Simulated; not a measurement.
# SnTe: a single-point run

Aim: a sound single-point run of SnTe. The structure is shown as the input types it. The cell is built on a prototype (CsCl type) and needn't be the phase found in nature.

Program: an electronic-structure code. Level of theory: density functional or hybrid calculation with the settings of its input, plane waves (as first typed). These are calculated values, not measurements.

3 further runs of the same task are left out: 1 for a known fault of the program, 2 that didn't finish.

### 1 The system as given

It takes space group Pm-3m (No. 221, cubic). Conventional cell: a = 3.892 Å, b = 3.892 Å, c = 3.892 Å, α = 90.00°, β = 90.00°, γ = 90.00°. Sn (site symmetry m-3m) is surrounded by 8 Te at 3.37 Å. Te (site symmetry m-3m) has 8 Sn at 3.37 Å as nearest neighbours.

Coordinates:

```
Sn Te
1.0
     3.89182    0.00000    0.00000
     0.00000    3.89182    0.00000
     0.00000    0.00000    3.89182
Sn Te
1 1
Direct
  0.00000 0.00000 0.00000
  0.50000 0.50000 0.50000
```

### 2 The run

Input file input.yaml:

```yaml
crystal:
  lattice:
    - [3.8918236295, 0.0, 0.0]
    - [0.0, 3.8918236295, 0.0]
    - [0.0, 0.0, 3.8918236295]
  atoms:
    - { symbol: Sn, position: [0.0, 0.0, 0.0] }
    - { symbol: Te, position: [0.5, 0.5, 0.5] }
kpoints:
  mp_grid: { grid: [4, 4, 4] }
hamiltonian:
  xc: r2scan
scf:
  occupations: { method: fermi_dirac, width: 0.02 }
  n_extra_bands: 4
  max_iter: 86
output:
  forces: true
  stress: true
  eigenvalues: true
basis:
  ecutrho_ratio: 2
```

Run with:

```console
$ dft run input.yaml --threads 4 --pin off --max-ram 3686MiB --backend cpu --events-out ev --progress --plain --runs-dir out
```

Output, shortened:

```text
Warning: basis.ecutrho_ratio = 2 (ecutrho = 1000 eV) is below the records' recommended 2000 eV
settings of this run that can trade accuracy for cost: basis.ecutrho_ratio < 4. Do not mix this run's numbers with those of runs without the same settings; the input reference describes each key
Warning: RAYON_NUM_THREADS=4 ignored (pool sized by the plan → 4); use --threads N
scf.n_extra_bands = 4 over 15 filled bands (N_el = 30.0): the run solves 19 bands
[...]
Pseudopotentials: kind: paw
Pseudopotential: Sn, paw, valence charge 14, recommended cutoff 500 eV (meta_gga), Sn.paw
Pseudopotential: Te, paw, valence charge 16, recommended cutoff 500 eV (meta_gga), Te.paw
Functional definition: r2SCAN
[...]
Crystal: 2 atoms, lattice volume = 58.947 Å³
Basis set: ecut = 500 eV, 1503 PW (Γ), exchange–correlation on 120×120×120 points (64 copies of the dense FFT grid, shifted against one another)
Bands: 19, of which v1, the nominal top of the filled ones, is band 15 counted from 1 (14 counted from 0)
Symmetry: 48 space group operations
Space group: Pm-3m (ITA 221), of the structure as read, at distance tolerance 3.9e-5 Å
k-points: 10 of 64
[...]
SCF iter   1: F=—  HF=-13033.177151 eV  |F-HF|=—  |Δ(HF+E_count)|=         —  Δρ=6.11e-3  dr2=4.65e-2  dr2_τ=1.04e-3  ethr=1.77e-3  ⟨swp⟩=7.8  Hψ=1040  notcnv=0
[...]
SCF iter  10: F=-13033.193096 eV  HF=-13033.193096 eV  |F-HF|=2.60e-9  |Δ(HF+E_count)|=   7.05e-9  Δρ=1.96e-6  dr2=5.17e-9  dr2_τ=3.82e-12  ethr=3.33e-10  ⟨swp⟩=4.2  Hψ=542  notcnv=0
[...]
SCF converged after 10 iterations
Free energy (F): -13033.193096 eV
[...]
E sigma→0 (E₀):  -13033.188383 eV
Entropy (-TS):   -0.009427 eV (-4.713 meV/atom)
Fermi energy:    9.936632 eV
[...]
--- Forces (eV/Å), atoms counted from 1 ---
  atom   1  Sn    -0.00000000    -0.00000000     0.00000000
  atom   2  Te    -0.00000000    -0.00000000    -0.00000000
[...]
--- Stress (GPa, compression-positive) ---
        0.200804       0.000000       0.000000
        0.000000       0.200804       0.000000
        0.000000       0.000000       0.200804
  P = ⅓ Tr σ = 0.2008 GPa (2.008 kbar)
--- Band table (eV; the first three rows and the last of 10) ---
  k-point 0: bands = ["-27.3755", "-27.3755", "-27.3699", "-27.3699", "-27.3699", "-12.4836", "-12.4836", "-12.4413", "-12.4413", "-12.4413", "-2.8872", "4.6895", "8.0696", "8.0696", "8.0696", "14.0330", "14.0330", "15.6804", "15.6804"]
[...]
settings of this run that can trade accuracy for cost: basis.ecutrho_ratio < 4. Do not mix this run's numbers with those of runs without the same settings; the input reference describes each key
```

It took 2.5 s on 4 threads of an x86-64 CPU, shared host; peak memory 0.46 GiB.

### 3 A second look at the input

The run converged and reported no error, with warnings (cutoff below recommended). Its log warns: «basis.ecutrho_ratio = 2 (ecutrho = 1000 eV) is below the records' recommended 2000 eV»

The suspect setting: basis.ecutrho_ratio is 2. The density grid can't hold the products of the orbitals.

Run again and compare: delete basis.ecutrho_ratio (the default then holds).

### 4 Second run, to compare

Other changes include scf.max_iter.

Changes to input.yaml since step 2:

```diff
@@ -15,3 +15,2 @@
   n_extra_bands: 4
-  max_iter: 86
 output:
@@ -20,3 +19 @@
   eigenvalues: true
-basis:
-  ecutrho_ratio: 2
```

Run with:

```console
$ dft run input.yaml --threads 4 --pin off --max-ram 3686MiB --backend cpu --events-out ev --progress --plain --runs-dir out
```

From the output:

```text
[...]
Basis set: ecut = 500 eV, 1503 PW (Γ), exchange–correlation on 120×120×120 points (64 copies of the dense FFT grid, shifted against one another)
[...]
k-points: 10 of 64
[...]
SCF iter   1: F=—  HF=-13033.177647 eV  |F-HF|=—  |Δ(HF+E_count)|=         —  Δρ=6.12e-3  dr2=4.66e-2  dr2_τ=1.05e-3  ethr=1.77e-3  ⟨swp⟩=7.7  Hψ=1063  notcnv=0
preconditioner: auto → Resta (q_TF=auto, 2.438 Å⁻¹)  ε∞=3.9  [insulator: Δε(μ)=0.072 eV  Ē_g=9.006 eV  σ=0.020 eV  W_gap=0.63  n_scr=18 (ndim 8)  ℏωp=15.3 eV  f_vac=0.000  D(μ)=5.03/eV (n_scr^D=56)  ε∞_Penn≈3.9]
SCF iter   2: F=—  HF=-13033.191961 eV  |F-HF|=—  |Δ(HF+E_count)|=   1.43e-2  Δρ=2.10e-3  dr2=2.08e-3  dr2_τ=2.46e-4  ethr=1.55e-4  ⟨swp⟩=3.0  Hψ=381  notcnv=0
[...]
SCF iter   9: F=—  HF=-13033.193443 eV  |F-HF|=—  |Δ(HF+E_count)|=   8.47e-8  Δρ=8.03e-6  dr2=1.09e-7  dr2_τ=1.38e-10  ethr=5.92e-9  ⟨swp⟩=1.0  Hψ=190  notcnv=0
SCF iter  10: F=-13033.193443 eV  HF=-13033.193443 eV  |F-HF|=2.40e-10  |Δ(HF+E_count)|=   5.17e-9  Δρ=7.40e-7  dr2=6.67e-10  dr2_τ=4.02e-12  ethr=3.33e-10  ⟨swp⟩=4.3  Hψ=534  notcnv=0
[...]
SCF converged after 10 iterations
Free energy (F): -13033.193443 eV
[...]
E sigma→0 (E₀):  -13033.188729 eV
[...]
Fermi energy:    9.936675 eV
[...]
  P = ⅓ Tr σ = 0.2030 GPa (2.030 kbar)
[...]
```

It took 2.4 s on 4 threads of an x86-64 CPU, shared host; peak memory 0.47 GiB.

```
       run     ending  energy change  pressure (GPa)  gap (eV)  force (eV/Å)  cycles   time
 first try  converged  +0.2 meV/atom             0.2      0.00          0.00      10  2.5 s
second try  converged              0             0.2      0.00          0.00      10  2.4 s
```

### 5 Results

| quantity | value |
| --- | --- |
| first try | converged, 10 SCF cycles |
| setting under test | ecutrho_ratio 2 |
| second try | converged, 10 SCF cycles |
| energy (zero set by the potentials) | -13033.1934 eV |
| pressure | 0.20 GPa |
| gap on the mesh | none (metal on this mesh) |
| largest force | 0.000 eV/Å |

In words: Both runs end at the same energy: the doubtful setting did not spoil the result here.
